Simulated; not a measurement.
**Structures of Rb$_{3}$Y: which is lowest?**

Plane-wave DFT with scalar-relativistic PAW potentials, cutoff 420 eV, Γ-centred meshes chosen by cell and gap, Gaussian smearing with energies taken to zero width. Every cell was relaxed (cell and atoms) in a run of its own, within the symmetry of its start. Functional: PBE.

Relaxed structures (starts from databases or built by putting these elements on another compound's sites):
A. Fm-3m, 4 atoms in the computed cell, a = 10.206 Å; sites (symmetry × multiplicity) Rb -43m × 8 + m-3m × 4, Y m-3m × 4; start: built
B. P6_3/mmc, 8 atoms in the computed cell, a = 9.082 Å, c = 7.431 Å; sites (symmetry × multiplicity) Rb mm2 × 6, Y -6m2 × 2; start: built

Question: Rank them by energy. Could pressure change the order?

Answer:
```csv
structure,group,E − E(lowest) (meV/atom),V (Å³/atom),gap on mesh (eV)
B,P6_3/mmc,0.0,66.36,0.00
A,Fm-3m,4.6,66.45,0.00
```

B and A are level within the 5 meV/atom that separate runs leave open. The two lowest differ in volume by under 3 %, too little for a first-order estimate of what pressure does to that pair (other pairs aren't weighed here). Other structures may lie lower than all of these, and vibrations aren't counted.

Timing: of two timed runs behind this (PBE cell relaxation; inputs of 4 to 8 atoms), the shorter took 53 s of wall time and the longer 2.8 min, on one thread of Intel Xeon Platinum 8259CL (Skylake/Cascade Lake). The hosts were shared, and the program was a development build.
